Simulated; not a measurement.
SrTe in the zincblende structure, relaxed with r2SCAN. Space group F-43m (No. 216), cubic; conventional cell a = 7.450 Å, 51.68 Å³ an atom. Around Sr lie 4 Te at 3.23 Å; around Te lie 4 Sr at 3.23 Å.

The axes x, y and z are those of this cell:
```xyz
2
Lattice="0.0000 3.7248 3.7248 3.7248 0.0000 3.7248 3.7248 3.7248 0.0000" Properties=species:S:1:pos:R:3 pbc="T T T"
Sr    0.0000    0.0000    0.0000
Te    1.8624    1.8624    1.8624
```

Unstrained: With PBE the valence top lies at X and the conduction bottom at Γ, 2.766 eV higher; the smallest vertical gap, at Γ, is 2.909 eV. r2SCAN gives an indirect gap of 3.226 eV, from U to Γ; the least direct gap is 3.355 eV at Γ. The HSE06 gap is indirect, 3.558 eV (U to Γ), below the direct gap of 3.678 eV at Γ. Meshes: PBE 6×6×6, r2SCAN 6×6×6, HSE06 4×4×4. Strains are changes of length per length, and xy shears are angles. After each strain the atoms were relaxed again with r2SCAN in this cell and within any symmetry left, so distortions that break it or need a larger cell weren't tested; points keep the names that they have in the unstrained zone. Under uniaxial strain the other axes carry as much stress as the strained one: the cell is very soft in shear and may be mechanically unstable. Note: simulated data, non-magnetic, for a generated structure that need not be the stable one.

Question: Estimate what isotropic -5.0 % on every length does to the gap.

Answer: PBE: the gap goes from 2.766 to 3.052 eV (+0.286 eV); it turns from indirect (X → Γ) to direct (X). r2SCAN: the gap goes from 3.226 to 3.356 eV (+0.130 eV); it turns from indirect (U → Γ) to direct (X). HSE06: the gap goes from 3.558 to 3.858 eV (+0.300 eV); it turns from indirect (U → Γ) to direct (X). The r2SCAN energy rises by 96.3 meV an atom.

Question: Estimate what uniaxial -3.0 % along x, other directions held does to the gap.

Answer: PBE: the gap goes from 2.766 to 2.800 eV (+0.034 eV). r2SCAN: the gap goes from 3.226 to 3.266 eV (+0.040 eV); the edges move from U → Γ to X → Γ. HSE06: the gap goes from 3.558 to 3.602 eV (+0.044 eV); the edges move from U → Γ to X → Γ. The r2SCAN energy rises by 3.4 meV an atom.

Question: Apply xy shear, engineering strain (angle) +2.5 %. How far does the gap move, against the unstrained cell?

Answer: PBE: the gap goes from 2.766 to 2.717 eV (-0.049 eV). r2SCAN: the gap goes from 3.226 to 3.177 eV (-0.049 eV); the edges move from U → Γ to X → Γ. HSE06: the gap goes from 3.558 to 3.510 eV (-0.048 eV); the edges move from U → Γ to X → Γ. The r2SCAN energy rises by 0.5 meV an atom.

Question: Estimate what isotropic -1.5 % on every length does to the gap.

Answer: PBE: the gap goes from 2.766 to 2.863 eV (+0.097 eV). r2SCAN: the gap goes from 3.226 to 3.331 eV (+0.105 eV); the edges move from U → Γ to X → Γ. HSE06: the gap goes from 3.558 to 3.671 eV (+0.113 eV); the edges move from U → Γ to X → Γ. The r2SCAN energy rises by 7.6 meV an atom.

Question: For epitaxial +3.0 % in the xy plane, how far does the free direction move, and what happens to the gap?

Answer: The normal strain at zero normal stress is -6.13 %, 2.04 of the in-plane strain with the sign turned. PBE: the gap goes from 2.766 to 2.669 eV (-0.097 eV); the edges go from X → Γ to Γ–X (0.89) → Γ. r2SCAN: the gap goes from 3.226 to 3.134 eV (-0.092 eV); the edges go from U → Γ to Γ–X (0.89) → Γ. HSE06: the gap goes from 3.558 to 3.460 eV (-0.098 eV); the edges go from U → Γ to Γ–X (0.89) → Γ.

Spin-orbit coupling is left out, which matters wherever the heavy atoms make up the band edges.

Where an edge lies off the special points, it is a point of the mesh or the k point where a search put PBE's edge or least direct gap, reused for the other functionals, whose own edges may lie a little apart.

The meshes of the hybrids are coarse, so their gaps aren't converged to the digits shown.

Wall times with 2 atoms in the input: PBE single point (6 runs), 1.2 to 2.8 s each; r2SCAN single point (6 runs), 2.5 to 6 s each; HSE06 single point (6 runs), 20 to 32 s each. They ran on 4 threads of Arm Neoverse V1. Launch command: `dft run input.yaml --threads 4 --pin off --max-ram 4608MiB --backend cpu --events-out ev --progress --plain --runs-dir out`. The times give a sense of scale, and aren't a controlled comparison. The hosts were shared, so the times are rough. The program was a development build.
